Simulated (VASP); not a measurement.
Crystal: LaAs.

```
La As
1.0
     0.00000    3.40013    3.59632
     3.40013    0.00000    3.59632
     3.40013    3.40013    0.00000
La As
1 1
Direct
  0.00000 0.00000 0.00000
  0.25000 0.25000 0.25000
```

The cell was built by a generator and needn't be a form met in nature.

The cell isn't the ideal one: uniaxial_z strain +5.8%.

Base run:

```yaml
Program: VASP 6.6.1
Functional: HSE06
Potentials_or_basis: VASP PAW PBE potentials, release 64 (La, As)
Cutoff: 520 eV
k_mesh: 4 × 4 × 4
Occupations: gaussian, width 0.01 eV
Spin: no spin polarisation
```

Its results: band gap on the k mesh 1.97 eV, direct; pressure -2.5 GPa.

Question: The run is repeated on the same cell with these changes: functional from HSE06 to r2SCAN; k mesh from 4 × 4 × 4 to 6 × 6 × 6. What comes out?

Answer: Band gap on the k mesh 1.63 eV, direct; pressure -2.4 GPa.

Several settings changed at once, so the effect can't be laid on one alone.

Caveats: the PAW data sets were made with another functional, which shifts forces and pressure a little; spin-orbit coupling is left out, which moves the levels of the heavy elements.

A k mesh can miss the band edges.

Wall time of the runs with 2 atoms in the input: r2SCAN single point, 2.5 min; HSE06 single point, 14 min. They ran on one MPI rank of Intel Xeon Platinum 8375C (Ice Lake). Launch command: `mpirun -np 1 vasp_std > vasp.out`. Each time covers all that its run computed. The hosts were shared with other jobs, which can slow a run.
